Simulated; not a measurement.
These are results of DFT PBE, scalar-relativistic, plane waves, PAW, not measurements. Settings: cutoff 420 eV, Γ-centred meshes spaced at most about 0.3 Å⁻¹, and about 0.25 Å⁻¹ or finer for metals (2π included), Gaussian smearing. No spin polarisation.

These are static total energies at zero pressure.

Two relaxed structures of Cs₂Zr₂Ru:

A.

```yaml
crystal:
  lattice:
    - [4.40401, 0.00000, 0.00000]
    - [0.00000, 4.40401, 0.00000]
    - [0.00000, 0.00000, 12.00462]
  atoms:
    - { symbol: Cs, position: [0.50000, 0.50000, 0.48068] }
    - { symbol: Cs, position: [0.00000, 0.00000, 0.08278] }
    - { symbol: Zr, position: [0.50000, 0.00000, 0.78486] }
    - { symbol: Zr, position: [0.00000, 0.50000, 0.78486] }
    - { symbol: Ru, position: [0.50000, 0.50000, 0.89960] }
```

B.

```yaml
crystal:
  lattice:
    - [4.22418, 0.00000, 0.00000]
    - [-2.11209, 3.65824, 0.00000]
    - [0.00000, 0.00000, 13.59007]
  atoms:
    - { symbol: Cs, position: [0.33333, 0.66667, 0.67703] }
    - { symbol: Cs, position: [0.66667, 0.33333, 0.32297] }
    - { symbol: Zr, position: [0.33333, 0.66667, 0.07736] }
    - { symbol: Zr, position: [0.66667, 0.33333, 0.92264] }
    - { symbol: Ru, position: [0.00000, 0.00000, 0.00000] }
```

Problem. Which form is favoured at zero pressure, and by what margin per atom?

Solution. B is lower, by 170 meV/atom. A has space group P4mm (No. 99), 46.6 Å³/atom and a gap of 0.06 eV on its mesh; B has space group P-3m1 (No. 164), 42.0 Å³/atom and no gap. Counting all near atoms (those within 1.25 times the shortest distance at each site; a plus sign parts nearer from farther groups; a slash parts the counts of unlike sites), A has Cs 8+1/4+8, Zr 2+4, Ru 4 and B has Cs 9+3, Zr 3+3, Ru 6. The denser one is the lower, and pressure would at first widen the difference. Even the lower one lies +0.28 eV/atom against the reference forms of the elements (uncorrected), so neither is stable at this level. Both come from invented guesses. The lowest form computed isn't among them: it has space group P-1 (No. 2), 44.2 Å³/atom and lies 93 meV/atom below the best shown.

Cells relaxed within their symmetry can be saddle points. Some structure types and database cells were kept out of the candidates from the start, so a known form may be missing.
